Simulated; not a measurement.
**Structure optimisation: zirconium, beta-Sn type**

All numbers below come from DFT, r2SCAN, plane waves (500 eV) with PAW, scalar-relativistic. (PAW data from PBE, frozen cores regenerated.)

k-point mesh 12×12×8, Fermi-Dirac smearing 0.1 eV, no spin polarisation. Cell and atoms relax.

Starting structure:

```cif
data_structure
_symmetry_space_group_name_H-M 'P 1'
_symmetry_Int_Tables_number 1
_cell_length_a 4.2724
_cell_length_b 4.2724
_cell_length_c 4.2724
_cell_angle_alpha 97.454
_cell_angle_beta 97.454
_cell_angle_gamma 137.779
_cell_volume 48.89
loop_
_atom_site_label
_atom_site_type_symbol
_atom_site_fract_x
_atom_site_fract_y
_atom_site_fract_z
_atom_site_occupancy
Zr1 Zr 0.00000 0.00000 0.00000 1
Zr2 Zr 0.75000 0.25000 0.50000 1
```

Problem. What cell does the relaxation end in?

Solution. P6_3/mmc with a = 3.245 Å, c = 5.159 Å (c/a = 1.590); 23.52 Å³ per atom against 24.44 at the start (-3.8 %).

The cell has left the beta-Sn structure type; it ends in P6_3/mmc.

Problem. How much energy does the relaxation gain?

Solution. 520.3 meV per atom.

The k-point mesh keeps fewer symmetry operations than the starting structure has, so the cell can leave it.

Run time: the r2SCAN relaxation behind this (2 atoms in its input) took 12 min of wall time on one thread of Intel Xeon Platinum 8259CL (Skylake/Cascade Lake). Command: `dft run input.yaml --threads 1 --pin off --max-ram 3584MiB --backend cpu --events-out ev --progress --plain --runs-dir out`. The host was shared with other jobs. The program was a development build.
